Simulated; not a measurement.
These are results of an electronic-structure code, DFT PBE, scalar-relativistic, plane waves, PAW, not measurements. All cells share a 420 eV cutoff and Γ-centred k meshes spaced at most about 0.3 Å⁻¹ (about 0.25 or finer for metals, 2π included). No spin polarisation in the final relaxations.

Temperature and zero-point effects are left out. All come from trial cells, and lower structures may exist.

Question: These unrelaxed guesses for As3Se2 are each relaxed within their symmetry. Order them by the energy at which they end, lowest first.
A.

```
As Se
1.0
     2.98658   -2.90560    0.00000
     2.98658    2.90560    0.00000
    -1.51718    0.00000    5.97599
As Se
3 2
Direct
  0.29890 0.29890 0.26150
  0.70110 0.70110 0.73850
  0.50000 0.50000 0.50000
  0.80870 0.80870 0.20110
  0.19130 0.19130 0.79890
```

B.

```
As Se
1.0
     4.38987    0.00000    0.00000
    -2.19493    3.80174    0.00000
     0.00000    0.00000    6.85634
As Se
3 2
Cartesian
  0.5487 0.9504 0.0000
  3.2924 0.0000 0.0000
  -1.6462 2.8513 0.0000
  0.0000 2.5345 1.7141
  2.1949 1.2672 5.1423
```

C.

```
As Se
1.0
     4.42914    0.00000    0.00000
    -2.21457    3.83575    0.00000
     0.00000    0.00000    6.90009
As Se
3 2
Direct
  0.66667 0.33333 0.35445
  0.33333 0.66667 0.64555
  0.00000 0.00000 0.00000
  0.66667 0.33333 0.75276
  0.33333 0.66667 0.24724
```

D.

```
As Se
1.0
     4.84107    0.00000    0.00000
    -2.42053    4.19249    0.00000
     0.00000    0.00000    5.94466
As Se
3 2
Direct
  0.00000 0.00000 0.74540
  0.00000 0.00000 0.25460
  0.66667 0.33333 0.00000
  0.66667 0.33333 0.50000
  0.33333 0.66667 0.00000
```

Answer: A (ends in C2/m, 0 meV/atom), B (ends in P321, 111 meV/atom), C (ends in P-3m1, 163 meV/atom), D (ends in P-6m2, 275 meV/atom). Even the lowest end lies +0.21 eV/atom against the elements.

No dispersion correction is applied, so the spacing and binding between layers, chains or molecules are poorly described (C2/m, P321, P-3m1), and this can change margins and order among such cells. In C2/m, P321, P-3m1, P-6m2 an odd number of electrons in the primitive cell allows no gap without spin; a larger cell or a magnetic state could open one. A magnetic state wasn't ruled out in cells without spin, among them C2/m, P321, P-3m1, P-6m2. Cells relaxed within their symmetry can be saddle points. Some structure types and database cells were kept out of the candidates from the start, so a known form may be missing.

Timing: 4 of the runs behind this (PBE cell relaxation; inputs of 5 atoms) took 5.2 to 38 min of wall time each, on one thread of Arm Neoverse V2. Launch command: `dft run input.yaml --threads 1 --pin off --max-ram 2560MiB --backend cpu --events-out ev --progress --plain --runs-dir out`. The hosts were shared with other jobs. The program was a development build.
